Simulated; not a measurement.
# Structure optimisation: bismuth, A15

Theory: DFT, revPBE, plane waves (420 eV) with PAW, scalar-relativistic. The PAW files were generated under PBE, with cores re-solved for the functional.

k-point mesh 4×4×4, Fermi-Dirac smearing 0.1 eV, no spin polarisation. Cell and atoms relax.

Starting structure:

```yaml
crystal:
  lattice:
    - [6.3396140996, 0.0, 0.0]
    - [0.0, 6.3396140996, 0.0]
    - [0.0, 0.0, 6.3396140996]
  atoms:
    - { symbol: Bi, position: [0.0, 0.0, 0.0] }
    - { symbol: Bi, position: [0.5, 0.5, 0.5] }
    - { symbol: Bi, position: [0.25, 0.0, 0.5] }
    - { symbol: Bi, position: [0.75, 0.0, 0.5] }
    - { symbol: Bi, position: [0.5, 0.25, 0.0] }
    - { symbol: Bi, position: [0.5, 0.75, 0.0] }
    - { symbol: Bi, position: [0.0, 0.5, 0.25] }
    - { symbol: Bi, position: [0.0, 0.5, 0.75] }
hamiltonian:
  xc: revpbe
  pseudopotentials:
    kind: paw
    paw:
      Bi: "pseudopotentials/Bi.paw"
basis:
  ecutwfc: 420
  fft_grid_basis: typed
kpoints:
  mp_grid: { grid: [4, 4, 4], shift: [0, 0, 0] }
magnetization:
  spin_polarized: false
scf:
  occupations: { method: fermi_dirac, width: 0.1 }
relax:
  max_steps: 60
  f_tol: 0.01
  cell: {}
output:
  write_density: true
  write_potential: true
  elf: true
  volumetric_format: npy
```

Task: What cell does the relaxation end in?

Result: Pm-3n with a = 6.427 Å; 33.18 Å³ per atom against 31.85 at the start (4.2 %).

Task: How much energy does the relaxation gain?

Result: 8.2 meV per atom.

The revPBE relaxation behind this (8 atoms in its input) took 12 s of wall time on 4 threads of Arm Neoverse V2, with a peak memory of 0.79 GiB. The command was `dft run input.yaml --threads 4 --pin off --max-ram 8192MiB --backend cpu --events-out ev --progress --plain --runs-dir out`. The host was shared, so the time is rough. The program was a development build.
